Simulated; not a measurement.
**CsCl across functionals**

```xyz
2
Lattice="0.0000 3.9102 3.9102 3.9102 0.0000 3.9102 3.9102 3.9102 0.0000" Properties=species:S:1:pos:R:3 pbc="T T T"
Cs    0.0000    0.0000    0.0000
Cl    1.9551    1.9551    1.9551
```

Atoms are numbered in the order listed.

Conventional cell: a = 7.820 Å, b = 7.820 Å, c = 7.820 Å, α = 90.00°, β = 90.00°, γ = 90.00°. Around Cs (atom 1) lie 4 Cl at 3.39 Å. Cl (atom 2) has 4 Cs at 3.39 Å as nearest neighbours.

The cell was built from the zincblende type and relaxed in the same program, and has space group F-43m; it needn't be a known or the stable phase.

No spin–orbit coupling, which matters for the heavy atoms here.

One fixed cell is solved with several functionals by frozen-core PAW, scalar-relativistically. A positive pressure means that the functional wants a larger cell.

The PAW files were made with PBE; their cores are remade for each functional.

Settings: a Γ-centred 10×10×10 k mesh, Fermi–Dirac smearing of 0.03 eV, cutoff 420 eV, no spin polarisation.

Cutoffs: PBE 420 eV, LDA 420 eV, PBEsol 420 eV, r²SCAN 500 eV.

```csv
setting,P (GPa),gap over the k mesh and a high-symmetry path (eV),"lowest level at Γ above −25 eV, from the valence-band top or, without a gap, the Fermi level (eV)"
PBE,0.01,?,-19.16
LDA,-1.10,4.09,-19.20
PBEsol,?,4.40,-19.19
r²SCAN,-0.08,4.93,-19.66
```

**Question.** Fill in "P (GPa)" for the row "PBEsol".

**Answer.** -0.51.

**Question.** Give the missing entry: row "PBE", column "gap over the k mesh and a high-symmetry path (eV)".

**Answer.** 4.33.

Run times: 4 timed runs behind this (inputs of 2 atoms) took 9.6 to 23 s of wall time each, on one thread of Arm Neoverse V2. Launch command: `dft run input.yaml --threads 1 --pin off --max-ram 2048MiB --backend cpu --events-out ev --progress --plain --runs-dir out`. The hosts were shared, so the times are rough. The program was a development build.
